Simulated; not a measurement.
Strain and the gap of ZnSe (wurtzite)

Wurtzite ZnSe, relaxed with r2SCAN in a PAW code. The symmetry is P6_3mc (No. 186, hexagonal); conventional cell a = 4.000 Å, c = 6.569 Å, 22.75 Å³ an atom. Zn has 4 Se at 2.45–2.46 Å; Se has 4 Zn at 2.45–2.46 Å.

The axes x, y and z are those of this cell:
```xyz
4
Lattice="3.9998 0.0000 0.0000 -1.9999 3.4639 0.0000 0.0000 0.0000 6.5695" Properties=species:S:1:pos:R:3 pbc="T T T"
Zn    0.0000    2.3093    0.0031
Zn    1.9999    1.1546    3.2878
Se    0.0000    2.3093    2.4605
Se    1.9999    1.1546    5.7453
```

Unstrained: The PBE gap is direct at Γ: 1.333 eV. r2SCAN gives a direct gap of 1.920 eV at Γ. The HSE06 gap is direct at Γ: 2.461 eV. Meshes: PBE 12×12×4, r2SCAN 12×12×4, HSE06 6×6×4. Strains are changes of length per length. After each strain the atoms were relaxed again with r2SCAN within the symmetry that the strain leaves, so tilts or polar shifts that break it weren't tested; points keep the names that they have in the unstrained zone. Calculated for a static, non-magnetic cell.

Changes of the least gap in eV (an overlap counts as a negative gap):
```tsv
strain	volume change (%)	space group	PBE	r2SCAN	HSE06	energy rise, r2SCAN (meV/atom)
isotropic +1.5 % on every length	+4.6	P6_3mc	-0.181	-0.195	-0.205	8.9
epitaxial +1.0 % in the xy plane, free normal strain -0.53 %	+1.5	P6_3mc	-0.024	-0.025	-0.028	1.9
uniaxial -5.0 % along z	-5.0	P6_3mc	+0.157	+0.172	+0.172	24.1
epitaxial +5.0 % in the xy plane, free normal strain -2.71 %	+7.3	P6_3mc	-0.374	-0.403	-0.430	43.2
```

Isotropic +1.5 % on every length. HSE06: the gap goes from 2.461 to 2.256 eV (-0.205 eV); with r2SCAN the top three valence levels at Γ, grouped 2+1 from the top over 91 meV, become 2+1 over 83 meV. Stress change with r2SCAN, compression positive: xx -2.61, yy -2.61, zz -2.68 GPa. For HSE06, dE_g/d ln V = -4.6 eV over this step.

Epitaxial +1.0 % in the xy plane, free normal strain -0.53 %. HSE06: the gap goes from 2.461 to 2.433 eV (-0.028 eV); with r2SCAN the top three valence levels at Γ, grouped 2+1 from the top over 91 meV, become 2+1 over 7 meV. Stress change with r2SCAN, compression positive: xx -1.32, yy -1.32, zz -0.04 GPa.

Uniaxial -5.0 % along z, other directions held. HSE06: the gap goes from 2.461 to 2.633 eV (+0.172 eV); with r2SCAN the top three valence levels at Γ, grouped 2+1 from the top over 91 meV, become 1+2 over 177 meV. Stress change with r2SCAN, compression positive: xx +2.27, yy +2.27, zz +6.92 GPa.

Epitaxial +5.0 % in the xy plane, free normal strain -2.71 %. HSE06: the gap goes from 2.461 to 2.031 eV (-0.430 eV); with r2SCAN the top three valence levels at Γ, grouped 2+1 from the top over 91 meV, become 1+2 over 209 meV. Stress change with r2SCAN, compression positive: xx -5.58, yy -5.58, zz 0.00 GPa.

Spin-orbit coupling is left out.

The meshes of the hybrids are coarse, so their gaps aren't converged to the digits shown.

The splittings at Γ are without spin-orbit coupling, which regroups them where it is of like size or larger.

Wall times with 4 atoms in the input: PBE single point (5 runs), 4.6 to 6.3 s each; r2SCAN single point (5 runs), 11 to 13 s each; HSE06 single point (5 runs), 1.9 to 2.4 min each. They ran on 2 threads of Intel Xeon 6975P-C (Granite Rapids). Launch command: `dft run input.yaml --threads 2 --pin off --max-ram 2211MiB --backend cpu --events-out ev --progress --plain --runs-dir out`. This isn't a like-for-like benchmark. The hosts were shared with other jobs. The program was a development build.
